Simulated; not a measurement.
Runs of the program on CuCl. The cell holds a sheet with vacuum, 2 atoms: a = 3.415 Å, b = 3.415 Å, c = 23.800 Å, α = 90.00°, β = 90.00°, γ = 90.00°. The cell was built by a generator and needn't be a form met in nature.

```csv
task,level,cutoff (eV),basis error allowed,gap on the mesh (eV),work function (eV)
single point,PBEsol,248,0.002 eV/atom,(a),3.84
single point,PBE,268,0.001 eV/atom,0.34,3.70
projected density of states,PBE,248,0.002 eV/atom,0.34,3.70
single point,PBE,248,0.002 eV/atom,0.34,3.70
single point,LDA,248,0.002 eV/atom,0.25,4.18
```

Alike in all rows: potentials or basis all-electron LAPW, scalar-relativistic; no spin polarisation; cell as given; k mesh 8 × 8 × 1; smearing fermi-dirac 0.05 eV.

Q: Fill in the values left out.

A: (a) 0.29.

Caveats: the density of states is complete only up to the lowest level of the last band computed (some runs).

A k mesh can miss the band edges.

Time and hardware: 5 timed runs behind this (inputs of 2 atoms) took 9.8 to 30 s of wall time each (median 10 s), on 4 threads of Intel Xeon at 2.5 GHz (Skylake/Cascade Lake). The hosts were shared with other jobs. The program was a development build.
